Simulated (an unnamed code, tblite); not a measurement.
## A script for GeF₂ (GFN2-xTB)

These are simulated results from tblite 0.8.0, not measurements. The cell was built from a prototype and was relaxed with r2SCAN in plane waves (unnamed code). It may be hypothetical. It is a single sheet, repeated along a and b, with vacuum along c. All runs are without spin polarisation.

The sheet's in-plane cell has a = 3.570 Å, b = 3.570 Å (γ = 120.0°), and its outermost atoms lie 1.89 Å apart along the normal. Around Ge lie 6 F at 2.27 Å; around F lie 3 Ge at 2.27 Å.

tblite solves periodic systems at the zone centre alone, so the script builds a cluster of 3×3×1 conventional cells (27 atoms), which folds in a coarse mesh of k points.

Input script:

```python
import json
from ase import Atoms
from ase.build import make_supercell
from ase.units import Bohr, GPa, Hartree
from tblite.interface import Calculator

atoms = Atoms(['Ge', 'F', 'F'],
              cell=[[3.57002, 0.0, -0.0], [-1.78501, 3.091728, -0.0], [-0.0, -0.0, 27.733268]],
              scaled_positions=[[-0.0, 0.0, 0.32452], [0.333333, 0.666667, 0.358649], [0.666667, 0.333333, 0.29039]],
              pbc=True)
cluster = make_supercell(atoms, [[3, 0, 0], [0, 3, 0], [0, 0, 1]])
calc = Calculator('GFN2-xTB', cluster.numbers, cluster.positions / Bohr, lattice=cluster.cell[:] / Bohr, periodic=cluster.pbc)
calc.set('temperature', 0.02 / Hartree)
calc.set('max-iter', 150)
res = calc.singlepoint()
levels = res.get('orbital-energies') * Hartree
nv = round(res.get('orbital-occupations').sum() / 2)
cells = len(cluster) // len(atoms)
out = {'energy_per_cell': res.get('energy') * Hartree / cells, 'homo': levels[nv - 1], 'lumo': levels[nv],
       'stress': (-res.get('virial') * Hartree / cluster.get_volume() / GPa).tolist(), 'charges': res.get('charges')[:len(atoms)].tolist(), 'electrons': 2 * nv / cells}
json.dump(out, open('results.json', 'w'))
for key, value in out.items():
    print(key, value)
```

Command: `python run.py`.

What it printed:

```
------------------------------------------------------------
  cycle        total energy    energy error   density error
------------------------------------------------------------
      1     -103.4661561359  -1.0346674E+02   4.8501417E-01
      2     -104.1390667844  -6.7291065E-01   2.6500542E-01
      3     -104.1316353887   7.4313957E-03   1.1482583E-01
      4     -104.2068561230  -7.5220734E-02   6.1305940E-03
      5     -104.2068429692   1.3153795E-05   3.8999159E-03
      6     -104.2069062440  -6.3274790E-05   1.8976731E-04
      7     -104.2069063055  -6.1498440E-08   6.9120214E-05
      8     -104.2069063069  -1.4383517E-09   1.2187508E-05
------------------------------------------------------------

energy_per_cell -315.0682615470237
homo -12.927176235562678
lumo -7.218697785105592
stress [[2.6579171953950884, -1.2822858993403258e-05, 5.005195323354551e-06], [-1.2822858993392548e-05, 2.6579024033869834, -2.875542527916887e-06], [5.005195323345395e-06, -2.875542527886639e-06, 0.799153822722053]]
charges [0.7154290856429214, -0.35771941074610636, -0.3577204079104459]
electrons 18.0
```

The cycle table is in hartree for the whole cluster, and the lines after it are in eV (the energy for one cell). The printed stress is in GPa and positive in compression, and the pressure is its mean diagonal, here averaged over the vacuum too.

GFN2-xTB gives a gap of 5.71 eV. On the same cell, plane-wave PBE (unnamed code, 12×12×1 k points and the special points) gives a gap of 2.60 eV and r2SCAN a gap of 2.86 eV; on shared hosts these took about 7.7 and 24 core-seconds on the 3-atom cell. Semilocal gaps usually lie below measured ones. xTB was fitted to molecules, so gaps, charges and pressures of solids can be far off, and the gap also depends on the size of the cluster.

xTB was fitted mostly to molecules, and a small cluster samples few k points, so gaps, pressures and kinks along a curve can be far from a solid's.

Spin-orbit coupling is left out.
